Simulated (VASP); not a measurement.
# LiBr in VASP: one cell, several levels of theory

Rocksalt LiBr, under +5.1 % strain along z alone is computed at one geometry. Runs: PBE, r2SCAN.

Program: VASP 6.6.1. PAW datasets, plane waves. The values are computed, spin-unpolarised, and not measurements.

### 1 The structure to begin with

The cell comes from an earlier relaxation with r2SCAN in another program, then strained, with the atoms relaxed again.

It is tetragonal, I4/mmm (No. 139); conventional cell a = 3.874 Å, c = 5.757 Å, 21.60 Å³ an atom. Li has 6 Br at 2.74–2.88 Å; Br has 6 Li at 2.74–2.88 Å.

As a file:

```cif
data_structure
_symmetry_space_group_name_H-M 'I4/mmm'
_symmetry_Int_Tables_number 139
_cell_length_a 3.8743
_cell_length_b 3.8743
_cell_length_c 5.7569
_cell_angle_alpha 90.000
_cell_angle_beta 90.000
_cell_angle_gamma 90.000
_cell_volume 86.41
loop_
_atom_site_label
_atom_site_type_symbol
_atom_site_symmetry_multiplicity
_atom_site_Wyckoff_symbol
_atom_site_fract_x
_atom_site_fract_y
_atom_site_fract_z
_atom_site_occupancy
Li1 Li 2 a 0.00000 0.00000 0.00000 1
Br1 Br 2 b 0.50000 0.50000 0.00000 1
```

### 2 PBE

Input file INCAR:

```
ENCUT = 520.000000
SIGMA = 0.020000
EDIFF = 1.00e-07
GGA = PE
PREC = Accurate
IBRION = -1
ISIF = 2
ISMEAR = -1
NBANDS = 12
NELM = 120
NSW = 0
LASPH = .TRUE.
LCHARG = .FALSE.
LWAVE = .FALSE.
LREAL = .FALSE.
```

Input file KPOINTS:

```
KPOINTS created by Atomic Simulation Environment
0
Gamma
8 8 8
0 0 0
```

Input file KPOINTS_OPT:

```
special points
7
Reciprocal
0.0000000000 0.0000000000 0.0000000000 1
0.5000000000 0.0000000000 0.5000000000 1
0.6250000000 0.2500000000 0.6250000000 1
0.3750000000 0.3750000000 0.7500000000 1
0.5000000000 0.5000000000 0.5000000000 1
0.5000000000 0.2500000000 0.7500000000 1
0.0750000000 0.0750000000 0.1500000000 1
```

Input file POSCAR:

```
Li Br
 1.0000000000000000
     0.0000000000000000    2.7395650468000001    2.8784609946000002
     2.7395650468000001    0.0000000000000000    2.8784609946000002
     2.7395650468000001    2.7395650468000001    0.0000000000000000
 Li  Br
   1   1
Cartesian
  0.0000000000000000  0.0000000000000000  0.0000000000000000
  2.7395650468000006  2.7395650468000006  2.8784609946000002
```

The run uses the recommended PBE PAW datasets (10 valence electrons a neutral cell).

Command:

```sh
> mpirun -np 1 vasp_std
```

Standard output, without the iteration lines:

```text
POSCAR found type information on POSCAR LiBr
 POSCAR found :  2 types and       2 ions
 LDA part: xc-table for (Slater+PW92), standard interpolation
 POSCAR, INCAR and KPOINTS ok, starting setup
 FFT: planning ... GRIDC
 FFT: planning ... GRID_SOFT
 FFT: planning ... GRID
 WAVECAR not read
 entering main loop
 Start KPOINTS_OPT (optional k-point list driver)
k-point batch [1-7\7]
```

OSZICAR:

```text
N       E                     dE             d eps       ncg     rms          rms(c)
DAV:   1     0.411363262706E+02    0.41136E+02   -0.38352E+03  1416   0.743E+02
DAV:   2    -0.392518508461E+01   -0.45062E+02   -0.43274E+02  1796   0.135E+02
DAV:   3    -0.658574834570E+01   -0.26606E+01   -0.26529E+01  1856   0.339E+01
DAV:   4    -0.666853318356E+01   -0.82785E-01   -0.82763E-01  2012   0.585E+00
DAV:   5    -0.666918036938E+01   -0.64719E-03   -0.64718E-03  1816   0.517E-01    0.191E+00
DAV:   6    -0.663199369886E+01    0.37187E-01   -0.71709E-02  1800   0.122E+00    0.116E+00
DAV:   7    -0.663429384665E+01   -0.23001E-02   -0.43008E-02  2024   0.105E+00    0.442E-01
DAV:   8    -0.663701091012E+01   -0.27171E-02   -0.48485E-03  1716   0.433E-01    0.658E-02
DAV:   9    -0.663700374134E+01    0.71688E-05   -0.13376E-04  1788   0.797E-02    0.282E-02
DAV:  10    -0.663703325576E+01   -0.29514E-04   -0.61140E-05  1688   0.498E-02    0.148E-02
DAV:  11    -0.663703788337E+01   -0.46276E-05   -0.64317E-06  1872   0.143E-02    0.387E-03
DAV:  12    -0.663703797074E+01   -0.87370E-07   -0.31342E-07  1716   0.389E-03
   1 F= -.66370380E+01 E0= -.66370380E+01  d E =-.348984E-11
       N       E                     dE             ncg
DAV:   1     0.276879622706E+02   -0.25134E+04      168
DAV:   2    -0.271998944803E+03   -0.29969E+03      216
DAV:   3    -0.289079127441E+03   -0.17080E+02      236
DAV:   4    -0.289325327245E+03   -0.24620E+00      216
DAV:   5    -0.289328554997E+03   -0.32278E-02      240
DAV:   6    -0.289328617303E+03   -0.62306E-04      216
DAV:   7    -0.289328618807E+03   -0.15035E-05      244
DAV:   8    -0.289328618852E+03   -0.45013E-07      160
```

The lines after F= are the extra pass for the points of KPOINTS_OPT, at fixed density; their E is not a total energy.

Parts of OUTCAR:

```text
k-points           NKPTS =     59   k-points in BZ     NKDIM =     59   number of bands    NBANDS=     12

   NELECT =      10.0000    total number of electrons

   dimension x,y,z NGX =    30 NGY =   30 NGZ =   30
   dimension x,y,z NGXF=    60 NGYF=   60 NGZF=   60

  energy-cutoff  :      520.00
  volume of cell :       43.21
      direct lattice vectors                 reciprocal lattice vectors
     0.000000000  2.739565047  2.878460995    -0.182510724  0.182510724  0.173703934
     2.739565047  0.000000000  2.878460995     0.182510724 -0.182510724  0.173703934
     2.739565047  2.739565047  0.000000000     0.182510724  0.182510724 -0.173703934

 k-points in reciprocal lattice and weights: KPOINTS created by Atomic Simulation Env
   0.00000000  0.00000000  0.00000000       0.002
   0.12500000  0.00000000  0.00000000       0.016
   0.25000000  0.00000000  0.00000000       0.016
   0.37500000  0.00000000  0.00000000       0.016
   0.50000000  0.00000000  0.00000000       0.008
   0.12500000  0.12500000  0.00000000       0.004
   0.25000000  0.12500000  0.00000000       0.016
   0.37500000  0.12500000  0.00000000       0.016
[... 51 more k-points ...]

 E-fermi :   0.5344

 k-point     1 :       0.0000    0.0000    0.0000
  band No.  band energies     occupation
      1     -44.4046      2.00000
      2     -13.2568      2.00000
      3       0.0096      2.00000
      4       0.0096      2.00000
      5       0.1286      2.00000
      6       4.8501      0.00000
      7      10.2799      0.00000
      8      10.6693      0.00000
      9      10.6693      0.00000
     10      11.5847      0.00000
     11      12.4381      0.00000
     12      12.4381      0.00000

 k-point     2 :       0.1250    0.0000    0.0000
  band No.  band energies     occupation
      1     -44.4045      2.00000
      2     -13.1991      2.00000
      3      -0.5092      2.00000
      4      -0.0132      2.00000
      5       0.0407      2.00000
      6       5.3671      0.00000
      7       9.7409      0.00000
      8      10.0872      0.00000
      9      10.5606      0.00000
     10      11.2963      0.00000
     11      11.5186      0.00000
     12      12.5345      0.00000

 k-point     3 :       0.2500    0.0000    0.0000
  band No.  band energies     occupation
      1     -44.4042      2.00000
      2     -13.0535      2.00000
      3      -1.5344      2.00000
      4      -0.0900      2.00000
      5      -0.0644      2.00000
      6       5.9225      0.00000
      7       8.9621      0.00000
      8       9.4373      0.00000
      9       9.6750      0.00000
     10      12.3092      0.00000
     11      12.3323      0.00000
     12      12.9045      0.00000

 k-point     4 :       0.3750    0.0000    0.0000
  band No.  band energies     occupation
      1     -44.4038      2.00000
      2     -12.8980      2.00000
      3      -2.3590      2.00000
      4      -0.2088      2.00000
      5      -0.1105      2.00000
      6       5.7910      0.00000
      7       8.2501      0.00000
      8       8.6064      0.00000
      9      10.7491      0.00000
     10      13.3666      0.00000
     11      13.9415      0.00000
     12      14.1370      0.00000

 k-point     5 :       0.5000    0.0000    0.0000
  band No.  band energies     occupation
      1     -44.4037      2.00000
      2     -12.8303      2.00000
      3      -2.6673      2.00000
      4      -0.2554      2.00000
      5      -0.1282      2.00000
      6       5.6553      0.00000
      7       8.0004      0.00000
      8       8.3198      0.00000
      9      11.4508      0.00000
     10      13.9399      0.00000
     11      15.4087      0.00000
     12      15.7913      0.00000

 k-point     6 :       0.1250    0.1250    0.0000
  band No.  band energies     occupation
      1     -44.4045      2.00000
      2     -13.1848      2.00000
      3      -0.4058      2.00000
      4      -0.1445      2.00000
      5      -0.1445      2.00000
      6       5.6030      0.00000
      7       9.4890      0.00000
      8       9.5339      0.00000
      9      10.7919      0.00000
     10      10.7919      0.00000
     11      13.1697      0.00000
     12      13.1698      0.00000

 k-point     7 :       0.2500    0.1250    0.0000
  band No.  band energies     occupation
      1     -44.4042      2.00000
      2     -13.0714      2.00000
      3      -1.2152      2.00000
      4      -0.2691      2.00000
      5      -0.2449      2.00000
      6       6.3521      0.00000
      7       8.5878      0.00000
      8       9.0684      0.00000
      9      10.4277      0.00000
     10      11.3594      0.00000
     11      13.1866      0.00000
     12      13.6594      0.00000

 k-point     8 :       0.3750    0.1250    0.0000
  band No.  band energies     occupation
      1     -44.4039      2.00000
      2     -12.9171      2.00000
      3      -2.0602      2.00000
      4      -0.4524      2.00000
      5      -0.3165      2.00000
      6       6.4801      0.00000
      7       8.0091      0.00000
      8       9.4647      0.00000
      9       9.8373      0.00000
     10      12.4637      0.00000
     11      14.2717      0.00000
     12      14.4854      0.00000

 k-point     9 :       0.5000    0.1250    0.0000
  band No.  band energies     occupation
      1     -44.4037      2.00000
      2     -12.8133      2.00000
      3      -2.5297      2.00000
      4      -0.6435      2.00000
      5      -0.2624      2.00000
      6       6.2808      0.00000
      7       7.8624      0.00000
      8       8.7625      0.00000
      9      11.0233      0.00000
     10      13.5281      0.00000
     11      15.3169      0.00000
     12      15.5677      0.00000

 k-point    10 :      -0.3750    0.1250    0.0000
  band No.  band energies     occupation
      1     -44.4037      2.00000
      2     -12.8302      2.00000
      3      -2.4599      2.00000
      4      -0.6962      2.00000
      5      -0.1365      2.00000
      6       6.2890      0.00000
      7       8.1330      0.00000
      8       8.5403      0.00000
      9      10.6554      0.00000
     10      13.8744      0.00000
     11      13.8758      0.00000
     12      15.9306      0.00000

[... the tables of k-points 11 to 59 left out ...]

  Total       -0.1043221     -0.1043221     -0.3442275      0.0000000     -0.0000000      0.0000000
  in kB       -3.8684166     -3.8684166    -12.7644650      0.0000000     -0.0000000      0.0000000
  external PRESSURE =      -6.8337661 kB  Pullay stress =       0.0000000 kB

 POSITION                                       TOTAL-FORCE (eV/Angst)
 -----------------------------------------------------------------------------------
      0.00000      0.00000      0.00000         0.000000     -0.000000     -0.000000
      2.73957      2.73957      2.87846        -0.000000      0.000000      0.000000
 -----------------------------------------------------------------------------------
    total drift:                               -0.000000     -0.000000      0.000000

  FREE ENERGIE OF THE ION-ELECTRON SYSTEM (eV)
  ---------------------------------------------------
  free  energy   TOTEN  =        -6.6370379707 eV

  energy  without entropy=       -6.6370379707  energy(sigma->0) =       -6.63703797
```

The levels at the points of KPOINTS_OPT are read from vasprun.xml.

Levels at the named points, in eV from the top of band v (v: the last filled band by count, c: the next):

| point | v−1 | v | c | c+1 |
| --- | --- | --- | --- | --- |
| Γ | -0.12 | 0.00 | 4.72 | 10.15 |
| X | -1.35 | -1.03 | 6.12 | 7.05 |
| U | -1.82 | -0.91 | 6.53 | 8.44 |
| K | -1.81 | -0.78 | 6.63 | 8.75 |
| L | -0.38 | -0.26 | 5.53 | 7.87 |
| W | -2.03 | -1.20 | 7.93 | 8.52 |

PBE gives a direct gap of 4.72 eV at Γ. Pressure: -0.68 GPa; the forces vanish within 0.01 eV/Å.

[end of part 1 of 2]
